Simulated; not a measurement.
A single-point run of the program (plane waves, PAW) on Al₃As₂N, ordered on the zincblende lattice (Imm2) with 6 atoms a cell, with the lines that name the functional removed. The geometry is the r2SCAN minimum.

```
CELL_PARAMETERS angstrom
-1.84719 5.61030 2.57380
1.84719 -5.61030 2.57380
1.84719 5.61030 -2.57380
ATOMIC_POSITIONS crystal
N 0.99874 0.99874 0.00000
Al 0.18236 0.68236 0.50000
As 0.33252 0.99539 0.33713
Al 0.64938 0.78906 0.86032
As 0.65827 0.99539 0.66287
Al 0.92873 0.78906 0.13968
```

```
scf.n_extra_bands = 5 over 22 filled bands (N_el = 44.0): the run solves 27 bands
Pseudopotential: N, paw, valence charge 5, recommended cutoff 500 eV
Pseudopotential: Al, paw, valence charge 3, recommended cutoff 500 eV
Pseudopotential: As, paw, valence charge 15, recommended cutoff 500 eV
Crystal: 6 atoms, lattice volume = 106.692 Å³
Basis set: ecut = 500 eV, 2719 PW (Γ), FFT grids on a1+a2, a2+a3, a3
Symmetry: 4 space group operations
Space group: Imm2 (ITA 44)
k-points: 95 of 512 (time reversal used)
SCF converged after 8 iterations
Free energy (F): -11739.568975 eV
Fermi energy:    8.120512 eV
--- Per-component energies (eV) ---
  E_band       = -511.329770
  E_kinetic    = 412.215003
  E_local      = -4399.749293
  E_nonlocal   = -1266.916225
  E_hartree    = 2333.102120
  E_xc         = -321.209264
  E_vxc        = -350.475438
  E_paw        = -5243.838389
  E_vpaw       = 409.898639
  E_vtau       = 17.491599
  E_ewald      = -3250.048221
  E_core_change = -3.124704
  E_smearing   = -0.000004
--- Forces (eV/Å), atoms counted from 1 ---
  atom   1  N       0.00000      0.00000    -0.00123
  atom   2  Al      0.00000      0.00000      0.00216
  atom   3  As      0.00000      0.00061    -0.00050
  atom   4  Al      0.00000      0.00044      0.00004
  atom   5  As      0.00000    -0.00061    -0.00050
  atom   6  Al      0.00000    -0.00044      0.00004
--- Stress (GPa, compression-positive) ---
        0.003155       0.000000       0.000000
        0.000000       0.001699       0.000000
        0.000000       0.000000      -0.000673
  P = ⅓ Tr σ = 0.0014 GPa (0.014 kbar)
--- Band table (eV; the first three rows and the last of 95) ---
  k-point 0: bands = […, 3.1294, 3.3152, 6.4460, 6.4491, 6.5138, 7.7329, 8.2354, 10.8530, 11.4803, 13.1703, …]
  k-point 1: bands = […, 3.2656, 3.3021, 5.6602, 6.2916, 6.3450, 6.7378, 8.8775, 11.4065, 12.3042, 13.1255, …]
  k-point 2: bands = […, 3.5852, 3.6957, 4.5518, 5.1628, 5.7854, 6.2680, 10.0429, 10.8989, 11.7970, 12.3937, …]
  k-point 94: bands = […, 3.4445, 4.6766, 4.9576, 5.6700, 6.5191, 7.9990, 8.3274, 10.4736, 11.6792, 11.7902, …]
```

Levels at the listed points, from bands.tsv (eV from the Fermi energy, bands near the gap, counted from 0):
```tsv
# k_distance	band_17	band_18	band_19	band_20	band_21	band_22	band_23	band_24	band_25
# fermi_ev = 8.120512
# [0, 0, 0] at k_distance = 0.000000
# [0.5, -0.5, 0.5] at k_distance = 0.559969
# [0.2771012395, -0.2771012395, 0.7228987605] at k_distance = 1.318157
# [-0.2771012395, 0.2771012395, 0.2771012395] at k_distance = 1.907697
# [0.3026160143, 0.3026160143, -0.3026160143] at k_distance = 3.105263
# [0.6973839857, -0.3026160143, 0.3026160143] at k_distance = 3.721347
# [0, 0.5, 0] at k_distance = 4.747602
# [0.25, 0.25, 0.25] at k_distance = 5.027586
# [0.5, 0, 0] at k_distance = 5.877959
# levels_relative_to = fermi_ev
0.000	-4.805	-1.675	-1.671	-1.607	-0.388	0.115	2.733	3.360	5.050
0.560	-3.444	-3.163	-2.450	-1.601	-0.121	0.207	2.353	3.559	3.670
1.318	-3.988	-3.829	-3.051	-2.811	-1.968	1.153	1.403	2.593	3.356
1.908	-3.988	-3.829	-3.051	-2.811	-1.968	1.153	1.403	2.593	3.356
3.105	-3.489	-2.281	-1.442	-1.361	-0.640	0.924	2.625	3.409	3.971
3.721	-3.489	-2.281	-1.442	-1.361	-0.640	0.924	2.625	3.409	3.971
4.748	-4.529	-3.829	-3.096	-2.155	-2.042	2.068	3.298	3.969	4.784
5.028	-4.503	-3.794	-2.973	-2.415	-2.261	3.081	3.305	3.563	4.160
5.878	-3.535	-2.289	-1.804	-1.309	-0.881	1.532	3.213	3.793	4.321
```
In order the rows are Γ, X, F₀, Σ₀, Λ₀, G₀, R, W, S.

**Question.** Which functional gave these numbers?
A. r2SCAN0
B. PBE
C. r2SCAN
D. LDA

**Answer.** C. r2SCAN. The term E_vtau belongs to a meta-GGA, which reads the kinetic-energy density. There is no exchange loop, so no exact exchange. The stress vanishes on a cell relaxed with r2SCAN. With r2SCAN the valence top lies at X and the conduction bottom at Γ, 0.24 eV higher; the smallest vertical gap, at X, is 0.33 eV. The log narrows the family; the member has to be judged from the numbers.

Run as `dft run input.yaml --threads 4 --pin off --max-ram 6451MiB --backend cpu --events-out ev --progress --plain --runs-dir out`. Wall time 18 s on 4 threads of Arm Neoverse V2, with other jobs on the host, load about 0.5 per core; peak host memory 0.72 GiB.

Note: simulated data, non-magnetic, for a generated structure that need not be the stable one.

The runs are scalar-relativistic, without spin-orbit coupling.
